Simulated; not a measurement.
Two states of VF₂

```xyz
6
Lattice="4.9490 0.0000 0.0000 0.0000 4.9490 0.0000 0.0000 0.0000 3.2532" Properties=species:S:1:pos:R:3 pbc="T T T"
V     0.0000    0.0000    0.0000
V     2.4745    2.4745    1.6266
F     1.5045    1.5045    0.0000
F     3.4445    3.4445    0.0000
F     3.9790    0.9700    1.6266
F     0.9700    3.9790    1.6266
```

The numbers come from plane-wave PAW DFT: r2SCAN, 500 eV, 5×5×7 Γ-centred k points, fermi-dirac occupations (width 0.0122 eV). Nothing was relaxed.

State A: V1 up, V2 down (collinear spin). State B: V1 up, V2 up (collinear spin).

Q: Which state is lower, and how do they differ?

A: State B is lower by 1.2 meV an atom at zero smearing.

```
state  free energy (meV/atom)  largest moment in a small sphere (μB)  net moment (μB/cell)  gap on mesh (eV)  pressure (GPa)  largest force (eV/Å)
    A                     1.2                                   2.31                  0.00              2.16            -6.4                  0.11
    B                     0.0                                   2.33                  6.00              1.44            -6.3                  0.10
```

Origin: a known structure type with other elements, at an estimated volume, so it need not be a known compound. Caveats: an odd or shifted mesh can miss the band edges, so this level's true gap may be smaller.

Timing: of two timed runs behind this (inputs of 6 atoms), the shorter took 49 s of wall time and the longer 57 s, on one thread (processor not recorded). The program was a development build.
